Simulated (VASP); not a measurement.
# Settings for Zn₁₂N: harmonic vibrations of an adsorbate

Zn₁₂N, slab, 13 atoms in the cell. PBE, harmonic vibrations; PAW potentials Zn, N (PBE set). VASP 6.6.1.

Wanted: frequencies followed through the series within 15 cm⁻¹.

Atoms left free: the adsorbate.

Frequencies followed through the series: the series on displacements ran at EDIFF 1e-05, whose force noise it holds too.

The series start from Electronic threshold EDIFF (eV): 1e-6; Force threshold of the relaxation (eV/Å): -0.02; Displacement POTIM (Å): 0.015; Displacements per direction (NFREE): 2. Each series keeps the choices made before it, and each single choice may use up half of a tolerance. Times cover all steps of a run.

## Electronic threshold EDIFF (eV)

| Electronic threshold EDIFF (eV) | Frequencies followed through the series, largest deviation (cm⁻¹) |
|---|---|
| 0.0001 | 26 |
| 1e-5 | 3 |
| 1e-6 | 1 |
| 1e-7 (reference) | 0 |

Chosen: 1e-5, the loosest value from which every tighter one stays within half of the tolerance.

## Force threshold of the relaxation (eV/Å)

| Force threshold of the relaxation (eV/Å) | Frequencies followed through the series, largest deviation (cm⁻¹) |
|---|---|
| -0.1 | 8 |
| -0.05 | 8 |
| -0.02 | 2 |
| -0.01 (reference) | 0 |

Chosen: -0.02.

## Displacement POTIM (Å)

| Displacement POTIM (Å) | Frequencies followed through the series, largest deviation (cm⁻¹) | Time (s) |
|---|---|---|
| 0.015 | 0 | 1807 |
| 0.005 | 15 | 1780 |
| 0.04 | 4 | 1830 |

Chosen: 0.015; no other choice that stays within half of the tolerance saves 30 % of the time.

## Displacements per direction (NFREE)

| Displacements per direction (NFREE) | Frequencies followed through the series, largest deviation (cm⁻¹) | Time (s) |
|---|---|---|
| 1 | 8 | 1718 |
| 2 | 4 | 1807 |
| 4 (reference) | 0 | 1882 |

Chosen: 2.

## All choices together

| Input | Frequencies followed through the series, largest deviation (cm⁻¹) |
|---|---|
| program defaults (naive) | 9 |
| chosen settings | 3 |
| reference settings throughout | 0 |

The tolerance is met.

Values of the reference run: Frequencies followed through the series: 522.3, 522.1, 357.9 cm⁻¹.

## The input

INCAR.step1:
```
SYSTEM = Zn12N
ALGO = Normal ; EDIFF = 1E-7
EDIFFG = -0.02 ; ENCUT = 400
IBRION = 2 ; ISIF = 2
ISMEAR = 1 ; KPAR = 2
LASPH = .TRUE. ; LCHARG = .FALSE.
LREAL = .FALSE. ; LWAVE = .FALSE.
NELM = 100 ; NSW = 100
POTIM = 0.5 ; PREC = Accurate
SIGMA = 0.1
```

INCAR.step2:
```
SYSTEM = Zn12N
ALGO = Normal ; EDIFF = 1E-5
ENCUT = 400 ; IBRION = 5
ISMEAR = 1 ; KPAR = 2
LASPH = .TRUE. ; LCHARG = .FALSE.
LREAL = .FALSE. ; LWAVE = .FALSE.
NELM = 100 ; NFREE = 2
NSW = 1 ; POTIM = 0.015
PREC = Accurate ; SIGMA = 0.1
```

KPOINTS:
```
k-points
0
Gamma
  4 4 1
```

POSCAR.step1:
```
Zn12N
1.0
    5.5572257325      0.0000000000      0.0000000000
    2.7786128662      4.8126986589      0.0000000000
    0.0000000000      0.0000000000     19.7074558100
Zn N
12 1
Selective dynamics
Direct
    0.1666666667      0.1666666667      0.3044533022  F F F
    0.6666666667      0.1666666667      0.3044533022  F F F
    0.1666666667      0.6666666667      0.3044533022  F F F
    0.6666666667      0.6666666667      0.3044533022  F F F
   -0.1666666667      0.3333333333      0.4195735860  T T T
    0.3333333333      0.3333333333      0.4195735860  T T T
   -0.1666666667      0.8333333333      0.4195735860  T T T
    0.3333333333      0.8333333333      0.4195735860  T T T
    0.0000000000      0.0000000000      0.5346938698  T T T
    0.5000000000      0.0000000000      0.5346938698  T T T
    0.0000000000      0.5000000000      0.5346938698  T T T
    0.5000000000      0.5000000000      0.5346938698  T T T
    0.1666666667      0.1666666667      0.5891404542  T T T
```

POSCAR.step2:
```
Zn12N
1.0
    5.5572257325      0.0000000000      0.0000000000
    2.7786128662      4.8126986589      0.0000000000
    0.0000000000      0.0000000000     19.7074558100
Zn N
12 1
Selective dynamics
Direct
    0.1666666667      0.1666666667      0.3044533022  F F F
    0.6666666667      0.1666666667      0.3044533022  F F F
    0.1666666667      0.6666666667      0.3044533022  F F F
    0.6666666667      0.6666666667      0.3044533022  F F F
    0.8370761154      0.3314619423      0.4253140630  F F F
    0.3314619423      0.3314619423      0.4253140630  F F F
    0.8333333333      0.8333333333      0.4303545860  F F F
    0.3314619423      0.8370761154      0.4253140630  F F F
    0.9860862801      0.9860862801      0.5634939350  F F F
    0.5278274399      0.9860862801      0.5634939350  F F F
    0.9860862801      0.5278274399      0.5634939350  F F F
    0.5000000000      0.5000000000      0.5351988717  F F F
    0.1666666667      0.1666666667      0.6020268684  T T T
```

Commands (each step's output is kept before the next begins):
```
cat potpaw_PBE.64/Zn/POTCAR potpaw_PBE.64/N/POTCAR > POTCAR
cp INCAR.step1 INCAR
cp POSCAR.step1 POSCAR
mpirun -np 8 vasp_std > vasp.out
# POSCAR: the relaxed cell, only the named atoms free
cp INCAR.step2 INCAR
cp POSCAR.step2 POSCAR
mpirun -np 8 vasp_std > vasp.out
```

The naive input happens to agree within the tolerance here, in 1796 s.

Limits: the slab is thin and the surface cell small, so the value carries both errors.

The chosen input took VASP 6.6.1 1807 s on 8 cores (Intel Xeon 6975P-C (Granite Rapids)), a shared host.

## An input that fails: forces noisier than the displacements they should show

It runs to its end, but against the unchanged starting input it is off by 44 cm⁻¹ in the frequencies followed through the series.

Changes against the starting input:
```
(step 2)
- EDIFF = 1e-06
+ EDIFF = 0.01
```
